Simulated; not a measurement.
Single point with PBE, no spin polarisation. Cutoff 420 eV, PAW datasets, 8×8×4 Γ-centred k mesh, fermi-dirac filling (width 0.1105 eV).

Computed maps in the lattice plane spanned by a (left to right, 4.05 Å, 12 points from zero) and b (bottom to top, 4.05 Å, 12 points from zero), 90° apart, at height 0.000 along c. The fields are smooth PAW ones with compensation charges, not the true ones near nuclei.

Valence density. Digits on a logarithmic scale: 0 up to 0.03 e/Å³, each further digit a factor of 1.6, 9 from 1.3 e/Å³ up:
```
578987554445
689998643334
699999643234
689998643334
578987554445
556665556665
554445578987
643334689998
643234699999
643334689998
554445578987
556665556665
```

ELF. Ten even steps from '0' (0.09) to '9' (0.58):
```
899999855555
995259951115
992629951015
995259951115
899999855555
789998789998
855555899999
951115995259
951015992629
951115995259
855555899999
789998789998
```

The cell is YAgAs2. Which atoms lie within 0.2 Å of this plane, and where (fractions of a and b)?

As at (0.75, 0.25), As at (0.25, 0.75). The whole cell:
```
Y As Ag
1.0
     4.05030    0.00000    0.00000
     0.00000    4.05030    0.00000
     0.00000    0.00000   10.27604
Y As Ag
2 4 2
Direct
  0.25000 0.25000 0.23632
  0.75000 0.75000 0.76368
  0.75000 0.25000 0.00000
  0.25000 0.75000 0.00000
  0.75000 0.75000 0.33565
  0.25000 0.25000 0.66435
  0.75000 0.25000 0.50000
  0.25000 0.75000 0.50000
```

Origin: a known structure type with other elements, at an estimated volume, so it need not be a known compound. Caveats: atoms or cell far from equilibrium.

Timing: the run behind this (8 atoms in its input) took 91 s on one thread (processor not recorded). The program was a development build.
